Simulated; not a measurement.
The calculation used DFT PBE, scalar-relativistic, plane waves, PAW. All cells share a 420 eV cutoff and Γ-centred k meshes spaced at most about 0.3 Å⁻¹ (about 0.25 or finer for metals, 2π included). No spin polarisation in the final relaxations.

Each of these unrelaxed guesses is relaxed in cell and atoms within its symmetry. A guess keeps its type if space group and coordination stay and the shape of the cell changes little (axis ratios within about 15 %, angles within 6°); the volume may change.

1. Ge2TeO

```
Ge Te O
1.0
     3.93632    0.00000    0.00000
     0.00000    3.93632    0.00000
     0.00000    0.00000    5.57524
Ge Te O
2 1 1
Direct
  0.00000 0.00000 0.50000
  0.50000 0.50000 0.00000
  0.50000 0.50000 0.50000
  0.00000 0.00000 0.00000
```

2. Al2In3As5

```
Al In As
1.0
    -2.00247    2.00247   14.15960
     2.00247   -2.00247   14.15960
     2.00247    2.00247  -14.15960
Al In As
2 3 5
Direct
  0.70000 0.70000 0.00000
  0.30000 0.30000 0.00000
  0.10000 0.10000 0.00000
  0.50000 0.50000 0.00000
  0.90000 0.90000 0.00000
  0.15000 0.65000 0.50000
  0.55000 0.05000 0.50000
  0.95000 0.45000 0.50000
  0.35000 0.85000 0.50000
  0.75000 0.25000 0.50000
```

3. Ge2TeO

```
Ge Te O
1.0
     4.78200    0.00000    0.00000
    -2.39100    4.14133    0.00000
     0.00000    0.00000    4.82561
Ge Te O
2 1 1
Direct
  0.33333 0.66667 0.51675
  0.66667 0.33333 0.51675
  0.00000 0.00000 0.87222
  0.00000 0.00000 0.21315
```

4. GaTe3O2

```
Ga Te O
1.0
     3.63997    0.00000    0.00000
     0.00000    3.63997    0.00000
     0.00000    0.00000   12.16773
Ga Te O
1 3 2
Direct
  0.50000 0.50000 0.50000
  0.00000 0.00000 0.00000
  0.00000 0.00000 0.71455
  0.00000 0.00000 0.28545
  0.50000 0.50000 0.84736
  0.50000 0.50000 0.15264
```

5. CsH6

```
Cs H
1.0
    -3.21824    3.21824    3.17919
     3.21824   -3.21824    3.17919
     3.21824    3.21824   -3.17919
Cs H
1 6
Direct
  0.00000 0.00000 0.00000
  0.71288 0.71288 0.00000
  0.28712 0.28712 0.00000
  0.70988 0.00000 0.70988
  0.29012 0.00000 0.29012
  0.00000 0.70988 0.70988
  0.00000 0.29012 0.29012
```

6. CaCdC2N2

```
Ca Cd C N
1.0
     3.60367    0.00000    0.00000
     1.44481    4.11643    0.00000
     0.68908    1.19532    8.02027
Ca Cd C N
1 1 2 2
Direct
  0.50000 0.00000 0.50000
  0.00000 0.00000 0.00000
  0.81407 0.37186 0.81407
  0.18593 0.62814 0.18593
  0.70535 0.58930 0.70535
  0.29465 0.41070 0.29465
```

Problem. Which keep their type?

Solution. Guesses 1, 2 and 3 keep their type.

| guess | kept | start group | end group | V start (Å³/atom) | V end | b/a and c/a, end over start | nearest neighbours start | nearest neighbours end |
| --- | --- | --- | --- | --- | --- | --- | --- | --- |
| 1 | yes | P4/mmm | P4/mmm | 21.6 | 21.4 | 1.00, 0.99 | Ge 6, O 6, Te 6 | Ge 6, O 6, Te 6 |
| 2 | yes | I-4m2 | I-4m2 | 22.7 | 27.0 | 1.00, 1.00 | Al 4, As 4, In 4 | Al 4, As 4, In 4 |
| 3 | yes | P6mm | P6mm | 23.9 | 22.4 | 1.00, 1.00 | Ge 6, O 1, Te 1 | Ge 6, O 1, Te 1 |
| 4 | no | P4/mmm | P4/mmm | 26.9 | 22.1 | 1.00, 1.01 | Ga 12, O 8, Te 5/14 | Ga 2, O 5, Te 4/6 |
| 5 | no | I4/mmm | Im-3m | 18.8 | 43.7 | - | Cs 6, H 1 | Cs 6, H 1 |
| 6 | no | P-1 | P-1 | 19.8 | 28.1 | 1.03, 1.15 | C 1, Ca 2, Cd 2, N 1 | C 1, Ca 6, Cd 6, N 1 |

Neighbours count within 15 % of an atom's shortest distance; end groups are read at 0.02 Å (0.05 Å in metals).

Weakly bound directions are ill-defined at this level, which has no dispersion term (Ge2TeO P6mm, CsH6 Im-3m, CaCdC2N2 P-1). These runs have no spin–orbit coupling, which can matter for Te. In GaTe3O2 P4/mmm an odd number of electrons in the primitive cell allows no gap without spin; a larger cell or a magnetic state could open one. A magnetic state wasn't ruled out in cells without spin, among them GaTe3O2 P4/mmm, CsH6 Im-3m, CaCdC2N2 P-1. Cells relaxed within their symmetry can be saddle points.

In counts of neighbours, a slash parts the counts of unlike sites.

Time and hardware: 6 of the runs behind this (PBE cell relaxation; inputs of 4 to 10 atoms) took 26 s to 17 min of wall time each (median 7.5 min), on 1 to 4 threads of AMD EPYC (Zen 3) or Intel Xeon at 2.5 GHz (Skylake/Cascade Lake). Launch command of the longest: `dft run input.yaml --threads 1 --pin off --max-ram 2560MiB --backend cpu --events-out ev --progress --plain --runs-dir out`. The hosts were shared, so the times are rough. The program was a development build.
